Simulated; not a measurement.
Theory: DFT PBE, scalar-relativistic, plane waves, PAW. All cells share a 420 eV cutoff and Γ-centred k meshes spaced at most about 0.3 Å⁻¹ (about 0.25 or finer for metals, 2π included). No spin polarisation.

All energies are static (0 K, no zero-point motion).

Question: Order these relaxed structures of RbH3 by energy, lowest first, with the energy over the lowest of them.
1.

Space group Cmmm (No. 65). a = 4.422 Å, b = 7.387 Å, c = 3.598 Å, α = 90.00°, β = 90.00°, γ = 90.00°
| atom | site | symmetry | x | y | z |
| --- | --- | --- | --- | --- | --- |
| Rb | 2a | mmm | 0.0000 | 0.0000 | 0.0000 |
| H | 4j | m2m | 0.5000 | 0.8579 | 0.5000 |
| H | 2c | mmm | 0.5000 | 0.0000 | 0.5000 |

2.

Space group Pm-3n (No. 223). a = 5.052 Å, b = 5.052 Å, c = 5.052 Å, α = 90.00°, β = 90.00°, γ = 90.00°
```tsv
atom	site	symmetry	x	y	z
Rb	2a	m-3.	0.0000	0.0000	0.0000
H	6c	-4m.2	0.0000	0.5000	0.2500
```

Answer: 1 (0 meV/atom), 2 (996 meV/atom). Forms: cell 1 Cmmm; cell 2 A15 type, Pm-3n. Counting H atoms around Rb (those within 1.25 times the shortest such distance or 1.15 times the sum of covalent radii): cell 1 has Rb 16; cell 2 has Rb 12. Both come from invented guesses. Even the lowest of the cells shown lies +0.05 eV/atom against the elements.

With hydrogen, zero-point motion can shift such differences by 10 meV/atom or more. Cells relaxed within their symmetry can be saddle points. Some structure types and database cells were kept out of the candidates from the start, so a known form may be missing.
